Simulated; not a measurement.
PtS:

```
CELL_PARAMETERS angstrom
0.00000 2.66755 2.66755
2.66755 0.00000 2.66755
2.66755 2.66755 0.00000
ATOMIC_POSITIONS crystal
Pt 0.50000 0.50000 0.50000
S 0.00000 0.00000 0.00000
```

The cell comes from a database or a generator and needn't be the stable form of this composition.

```yaml
Program: an electronic-structure code
Task: single point
Functional: PBE
Potentials_or_basis: built-in PAW
Cutoff: "420 eV (not typed: the program's choice for these potentials)"
k_mesh: 9 × 9 × 9
Occupations: fermi-dirac, width 0.05 eV
Spin: no spin polarisation
```

On this cell: pressure -16.1 GPa; largest force zero by symmetry; band gap on the k mesh none (metal or under the smearing width).

The same run follows on a disturbed copy (atoms moved at random, drawn with an rms of 0.05 Å):

```
Pt S
1.0
     0.00000    2.66755    2.66755
     2.66755    0.00000    2.66755
     2.66755    2.66755    0.00000
Pt S
1 1
Direct
  0.50455 0.49182 0.49996
  0.00457 0.00696 0.00029
```

Task: What changes?

Result: The energy (extrapolated to zero smearing) moves by +1.4 meV/atom; pressure -16.0 GPa; largest force 0.089 eV/Å; band gap on the k mesh none (metal or under the smearing width).

Forces on the atoms (eV/Å):
```
Pt   0.064  0.001  0.063
S   -0.064 -0.001 -0.063
```

Stress tensor (GPa, compression positive):
```
-15.96   0.00   0.02
  0.00 -16.08   0.00
  0.02   0.00 -15.96
```

Caveats: so large a pressure means that the cell lies far from this level's equilibrium, or that cutoff or potentials fall short (some runs).

Timing: of two timed runs behind this (PBE single point; inputs of 2 atoms), the shorter took 1.2 s of wall time and the longer 9.2 s, on one thread of Intel Xeon at 2.3 GHz. Launch command: `dft run input.yaml --threads 1 --pin off --max-ram 3584MiB --backend cpu --events-out ev --progress --plain --runs-dir out`. The hosts were shared, so the times are rough. The program was a development build.
